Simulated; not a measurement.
The calculation used DFT PBE, scalar-relativistic, plane waves, PAW. Settings: cutoff 420 eV, Γ-centred meshes spaced at most about 0.3 Å⁻¹, and about 0.25 Å⁻¹ or finer for metals (2π included), Gaussian smearing. No spin polarisation.

Each guess is relaxed in cell and atoms at zero pressure, on a coarse mesh first where it starts far from rest and then on a converged one. The steps can't lower the symmetry of the start, but it can rise. Energies are static (0 K, no zero-point motion).

Two unrelaxed guesses for BeCd₄Te:

A.

```
Be Cd Te
1.0
     5.83196    0.00000    0.00000
    -2.91598    5.05062    0.00000
     0.00000    0.00000    4.73000
Be Cd Te
1 4 1
Direct
  0.33333 0.66667 0.00000
  0.66667 0.33333 0.00000
  0.00385 0.50192 0.50000
  0.49808 0.50192 0.50000
  0.49808 0.99615 0.50000
  0.00000 0.00000 0.00000
```

B.

```
Be Cd Te
1.0
     4.03588    0.00000    0.00000
    -2.01794    3.49518    0.00000
     0.00000    0.00000    7.99298
Be Cd Te
1 4 1
Direct
  0.00000 0.00000 0.50000
  0.33333 0.66667 0.75316
  0.33333 0.66667 0.24684
  0.66667 0.33333 0.75316
  0.66667 0.33333 0.24684
  0.00000 0.00000 0.00000
```

Question: Where do they end, and which end is lower?

Answer: A ends lower, by 40 meV/atom. A: P-6m2 at 23.2 Å³/atom → P-6m2 at 23.6 Å³/atom; B: P6/mmm at 18.8 Å³/atom → P6/mmm at 24.1 Å³/atom. The shortest distance is 2.77 Å (Be–Cd) in the end of A and 2.75 Å (Cd–Cd) in the end of B. End of A. Conventional cell: a = 6.082 Å, c = 4.414 Å. Be has 6 Cd at 2.77 Å, 3 Cd at 3.51 Å and 3 Te at 3.51 Å; Cd on a site of symmetry -6m2 is surrounded by 6 Cd at 2.88 Å, 3 Te at 3.51 Å and 3 Be at 3.51 Å; around Te lie 3 Cd at 3.51 Å, 3 Be at 3.51 Å and 12 Cd at 3.76 Å; 1 more site not described. End of B. Conventional cell: a = 4.768 Å, c = 7.339 Å. Be is surrounded by 12 Cd at 3.14 Å and 2 Te at 3.67 Å; Cd has 3 Cd at 2.75 Å, 1 Cd at 3.02 Å, 3 Be at 3.14 Å and 3 Te at 3.50 Å; around Te lie 12 Cd at 3.50 Å and 2 Be at 3.67 Å.

Ends held by symmetry can be saddle points. Neither end is the lowest form computed: that has space group P4/nmm (No. 129) and lies 0.35 eV/atom below the better end. Even the lowest of the cells shown lies +0.37 eV/atom against the elements. These runs have no spin–orbit coupling, which can matter for Te. Some structure types and database cells were kept out of the candidates from the start, so a known form may be missing.
